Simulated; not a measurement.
The calculation used an electronic-structure code, DFT PBE, scalar-relativistic, plane waves, PAW. All cells share a 420 eV cutoff and Γ-centred k meshes spaced at most about 0.3 Å⁻¹ (about 0.25 or finer for metals, 2π included). No spin polarisation.

Each guess is relaxed in cell and atoms at zero pressure, on a coarse mesh first where it starts far from rest and then on a converged one. The steps can't lower the symmetry of the start, but it can rise. Energies are static (0 K, no zero-point motion).

Two unrelaxed guesses for LuTa₂:

A.

```
Lu Ta
1.0
     4.80830    0.00000    0.00000
    -2.40415    4.16411    0.00000
     0.00000    0.00000    5.86378
Lu Ta
2 4
Direct
  0.33333 0.66667 0.25000
  0.66667 0.33333 0.75000
  0.33333 0.66667 0.75000
  0.66667 0.33333 0.25000
  0.00000 0.00000 0.00000
  0.00000 0.00000 0.50000
```

B.

```
Lu Ta
1.0
     3.75534    0.00000    0.00000
     0.00000    3.75534    0.00000
     0.00000    0.00000    7.60536
Lu Ta
2 4
Direct
  0.00000 0.50000 0.72849
  0.50000 0.00000 0.27151
  0.00000 0.00000 0.00000
  0.50000 0.50000 0.00000
  0.00000 0.50000 0.37093
  0.50000 0.00000 0.62907
```

Problem. Do they relax into the same structure? If not, which is lower?

Solution. No. A ends lower, by 170 meV/atom. A: P6_3/mmc at 19.6 Å³/atom → P6_3/mmc (Ni2In type) at 20.6 Å³/atom; B: P4/nmm at 17.9 Å³/atom → P4/nmm at 23.5 Å³/atom. Counting all near atoms (those within 1.25 times the shortest distance at each site; a plus sign parts nearer from farther groups; a slash parts the counts of unlike sites), the end of A has Lu 11, Ta 11/14 and the end of B has Lu 9+4, Ta 4+4/9. End of A. Conventional cell: a = 4.930 Å, c = 5.859 Å. Lu has 5 Ta at 2.85–2.93 Å, 6 Ta at 3.20 Å and 6 Lu at 4.08 Å; Ta on a site of symmetry -6m2 has 5 Lu at 2.85–2.93 Å and 6 Ta at 3.20 Å; Ta on a site of symmetry -3m is surrounded by 2 Ta at 2.93 Å, 6 Lu at 3.20 Å and 6 Ta at 3.20 Å. End of B. Conventional cell: a = 3.709 Å, c = 10.246 Å. Lu has 9 Ta at 3.05–3.28 Å and 4 Lu at 3.71 Å; Ta on a site of symmetry -4m2 is surrounded by 4 Ta at 2.62 Å, 4 Lu at 3.20 Å and 4 Ta at 3.71 Å; Ta on a site of symmetry 4mm is surrounded by 4 Ta at 2.84 Å, 1 Lu at 3.05 Å, 4 Lu at 3.28 Å and 4 Ta at 3.71 Å.

Ends held by symmetry can be saddle points. Neither end is the lowest form computed: that has the cubic Laves (C15) type, space group Fd-3m (No. 227) and lies 253 meV/atom below the better end. Even the lowest of the cells shown lies +0.49 eV/atom against the elements. Spin–orbit coupling, which can matter for Ta, is left out. Some candidate types were left out of the draw beforehand, so a known form may be missing.
